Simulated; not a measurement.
**Two states of NbCr$_{2}$**

```
Nb Cr
1.0
     5.03793    0.00000    0.00000
     2.53808   -4.42620    0.00000
     0.00000    0.00000   17.01475
Nb Cr
2 4
Cartesian
  0.4391 -0.3130 1.0319
  3.2222 -1.5570 1.8455
  6.8480 -3.9195 3.2010
  5.4328 -2.8396 1.3034
  4.2460 -3.7054 3.1606
  5.4018 -1.6752 3.3920
```

The numbers come from plane-wave PAW DFT: PBE, 420 eV, 4×4×1 (shifted by 0, 0.5, 0 steps) k points, fermi-dirac occupations (width 0.1 eV). Nothing was relaxed.

State A: Cr3 up, Cr4 up, Cr5 down, Cr6 up (collinear spin). State B: Cr3 up, Cr4 down, Cr5 up, Cr6 down (collinear spin).

Q: Which state is lower, and how do they differ?

A: State A is lower by 1.7 meV an atom at zero smearing. So small a gap isn't resolved on this mesh where a state is a metal.

```tsv
state	free energy (meV/atom)	largest moment in a small sphere (μB)	net moment (μB/cell)	gap on mesh (eV)	pressure (GPa)	largest force (eV/Å)
A	0.0	1.71	3.08	metal	-1.8	1.91
B	2.2	1.88	1.09	metal	-1.9	2.11
```

Origin: a slab in vacuum, so it need not be a known compound. Caveats: the exchange-correlation potential is rough where the density is thin; the k mesh is coarse if the cell is a metal; atoms or cell far from equilibrium; stress is the mean over slab and vacuum.

Time and hardware: two timed runs behind this (inputs of 6 atoms) needed 2.4 min of wall time each, on one thread (processor not recorded). The program was a development build.
